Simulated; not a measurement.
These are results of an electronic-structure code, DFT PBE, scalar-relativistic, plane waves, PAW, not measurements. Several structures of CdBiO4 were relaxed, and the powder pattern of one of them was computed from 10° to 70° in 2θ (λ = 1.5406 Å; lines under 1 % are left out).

Cu Kα1 powder pattern (kinematic, no thermal factors).
```csv
2θ (°),relative intensity
17.26,21
23.53,68
25.43,55
26.62,4
31.90,100
34.92,34
35.82,9
40.43,5
44.44,4
46.95,46
48.13,11
49.07,39
52.24,9
53.49,1
54.84,9
55.21,11
55.84,2
57.93,2
58.05,10
60.48,10
60.73,25
61.38,10
62.32,1
62.86,1
64.96,2
66.68,11
69.50,11
```

**Question.** Which structure gives it?
A.

```
Cd Bi O
1.0
     3.74760    0.00000    0.00000
    -1.87380    3.24552    0.00000
     0.00000    0.00000    6.17994
Cd Bi O
1 1 4
Direct
  0.00000 0.00000 0.00000
  0.00000 0.00000 0.50000
  0.33333 0.66667 0.74840
  0.33333 0.66667 0.25160
  0.66667 0.33333 0.74840
  0.66667 0.33333 0.25160
```

B.

```
Cd Bi O
1.0
     3.49931   -3.77810    0.00000
     3.49931    3.77810    0.00000
     0.00000    0.00000    3.34569
Cd Bi O
1 1 4
Direct
  0.00000 0.00000 0.00000
  0.50000 0.50000 0.50000
  0.19541 0.19541 0.50000
  0.80459 0.80459 0.50000
  0.31788 0.68212 0.00000
  0.68212 0.31788 0.00000
```

C.

```
Cd Bi O
1.0
     3.35165    0.00000    0.00000
     0.00000    3.35165    0.00000
     0.00000    0.00000    6.91870
Cd Bi O
1 1 4
Cartesian
  0.0000 0.0000 0.0000
  1.6758 1.6758 3.4593
  1.6758 1.6758 0.7361
  0.0000 0.0000 4.6131
  0.0000 0.0000 2.3056
  1.6758 1.6758 6.1826
```

**Answer.** B. Its strongest line, at 2θ = 31.90°, has d = λ/(2 sin θ) = 2.803 Å and is the (1 1 1) reflection of the conventional Cmmm cell with a = 6.999 Å, b = 7.556 Å, c = 3.346 Å. The others have their strongest lines at 40.3° (A); 29.6° (C).

The cells needn't be stable.
